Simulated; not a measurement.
## CuO: computed DOS

```yaml
crystal:
  lattice:
    - [3.14794, 0.00000, 0.00000]
    - [-1.57397, 2.72620, 0.00000]
    - [0.00000, 0.00000, 5.38604]
  atoms:
    - { symbol: Cu, position: [0.33333, 0.66667, 0.00882] }
    - { symbol: Cu, position: [0.66667, 0.33333, 0.50882] }
    - { symbol: O, position: [0.33333, 0.66667, 0.36718] }
    - { symbol: O, position: [0.66667, 0.33333, 0.86718] }
```

The conventional cell has a = 3.148 Å, b = 3.148 Å, c = 5.386 Å, α = 90.00°, β = 90.00°, γ = 120.00°. Cu (atom 1) has 4 O at 1.93 to 1.97 Å as nearest neighbours. O (atom 3) is surrounded by 4 Cu at 1.93 to 1.97 Å.

The structure comes from a relaxation in the same program, started in the wurtzite type, and has space group P6_3mc. Whether it is a known phase or the ground state wasn't checked.

Level of theory: DFT, PBE, all-electron LAPW, scalar-relativistic.

Sampling and basis: a Γ-centred 13×13×7 k mesh, Fermi–Dirac smearing of 0.05 eV, basis error target 1 meV/atom, no spin polarisation.

States per eV and cell, averaged over 0.4 eV, from -6.2 to 5.6 eV, with energies (bin centres) from the Fermi level; empty bins are left out. The partial columns, the largest 4 alone, are projections on Löwdin-orthogonalised atomic shells (those that the program's projection atoms carry: the occupied ones and, for some elements, an empty d or f shell; other empty shells have no column), summed over atoms of an element. Weights on diffuse s and p shells depend on that basis and aren't pure angular character.

```json
{"E (eV)": "-6.1", "total": "1.48", "Cu 3d": "0.22", "O 2p": "1.04", "Cu 4s": "0.20", "O 2s": "0.01"}
{"E (eV)": "-5.7", "total": "6.91", "Cu 3d": "1.35", "O 2p": "4.64", "Cu 4s": "0.82", "O 2s": "0.04"}
{"E (eV)": "-5.3", "total": "1.77", "Cu 3d": "0.49", "O 2p": "1.15", "Cu 4s": "0.11", "O 2s": "0.01"}
{"E (eV)": "-4.9", "total": "8.96", "Cu 3d": "2.92", "O 2p": "5.79", "Cu 4s": "0.16", "O 2s": "0.01"}
{"E (eV)": "-4.5", "total": "8.86", "Cu 3d": "3.27", "O 2p": "5.44", "Cu 4s": "0.08", "O 2s": "0.00"}
{"E (eV)": "-4.1", "total": "2.02", "Cu 3d": "0.58", "O 2p": "1.41", "Cu 4s": "0.01", "O 2s": "0.00"}
{"E (eV)": "-2.5", "total": "1.81", "Cu 3d": "1.79", "O 2p": "0.01", "Cu 4s": "0.01", "O 2s": "0.00"}
{"E (eV)": "-2.1", "total": "12.38", "Cu 3d": "12.07", "O 2p": "0.19", "Cu 4s": "0.06", "O 2s": "0.03"}
{"E (eV)": "-1.7", "total": "10.72", "Cu 3d": "10.00", "O 2p": "0.47", "Cu 4s": "0.07", "O 2s": "0.10"}
{"E (eV)": "-1.3", "total": "4.92", "Cu 3d": "4.04", "O 2p": "0.65", "Cu 4s": "0.03", "O 2s": "0.11"}
{"E (eV)": "-0.9", "total": "5.45", "Cu 3d": "3.91", "O 2p": "1.31", "Cu 4s": "0.04", "O 2s": "0.08"}
{"E (eV)": "-0.5", "total": "5.55", "Cu 3d": "3.55", "O 2p": "1.79", "Cu 4s": "0.05", "O 2s": "0.06"}
{"E (eV)": "-0.1", "total": "5.49", "Cu 3d": "3.22", "O 2p": "2.09", "Cu 4s": "0.05", "O 2s": "0.04"}
{"E (eV)": "0.3", "total": "2.99", "Cu 3d": "1.62", "O 2p": "1.29", "Cu 4s": "0.03", "O 2s": "0.02"}
{"E (eV)": "0.7", "total": "0.70", "Cu 3d": "0.36", "O 2p": "0.33", "Cu 4s": "0.00", "O 2s": "0.00"}
{"E (eV)": "1.5", "total": "0.04", "Cu 3d": "0.00", "O 2p": "0.01", "Cu 4s": "0.02", "O 2s": "0.01"}
{"E (eV)": "1.9", "total": "0.08", "Cu 3d": "0.01", "O 2p": "0.02", "Cu 4s": "0.04", "O 2s": "0.02"}
{"E (eV)": "2.3", "total": "0.13", "Cu 3d": "0.01", "O 2p": "0.03", "Cu 4s": "0.07", "O 2s": "0.03"}
{"E (eV)": "2.7", "total": "0.19", "Cu 3d": "0.00", "O 2p": "0.04", "Cu 4s": "0.11", "O 2s": "0.03"}
{"E (eV)": "3.1", "total": "0.26", "Cu 3d": "0.00", "O 2p": "0.05", "Cu 4s": "0.15", "O 2s": "0.04"}
{"E (eV)": "3.5", "total": "0.31", "Cu 3d": "0.00", "O 2p": "0.06", "Cu 4s": "0.19", "O 2s": "0.05"}
{"E (eV)": "3.9", "total": "0.35", "Cu 3d": "0.00", "O 2p": "0.07", "Cu 4s": "0.22", "O 2s": "0.05"}
{"E (eV)": "4.3", "total": "0.44", "Cu 3d": "0.00", "O 2p": "0.08", "Cu 4s": "0.28", "O 2s": "0.05"}
{"E (eV)": "4.7", "total": "0.53", "Cu 3d": "0.00", "O 2p": "0.09", "Cu 4s": "0.34", "O 2s": "0.05"}
{"E (eV)": "5.1", "total": "0.64", "Cu 3d": "0.00", "O 2p": "0.10", "Cu 4s": "0.40", "O 2s": "0.05"}
{"E (eV)": "5.5", "total": "0.79", "Cu 3d": "0.01", "O 2p": "0.10", "Cu 4s": "0.47", "O 2s": "0.05"}
```

(1) Which of the resolved shells contributes most within 0.3 eV of the Fermi level?

(2) Where is the centre of the filled Cu 3d states between -14 eV and the top of the filled states?

Answers

(1) Cu 3d, with 58 % of all states there; O 2p follows with 39 %.

(2) -2.19 eV from the Fermi level.

Time and hardware: the run behind this (4 atoms in its input) took 2.3 min of wall time on one thread of AMD EPYC 7R43 (Zen 3), with a peak memory of 0.66 GiB. The command was `dft run input.yaml --threads 1 --pin off --max-ram 4096MiB --backend cpu --events-out ev --progress --plain --runs-dir out`. The host was shared, so the time is rough. The program was a development build.
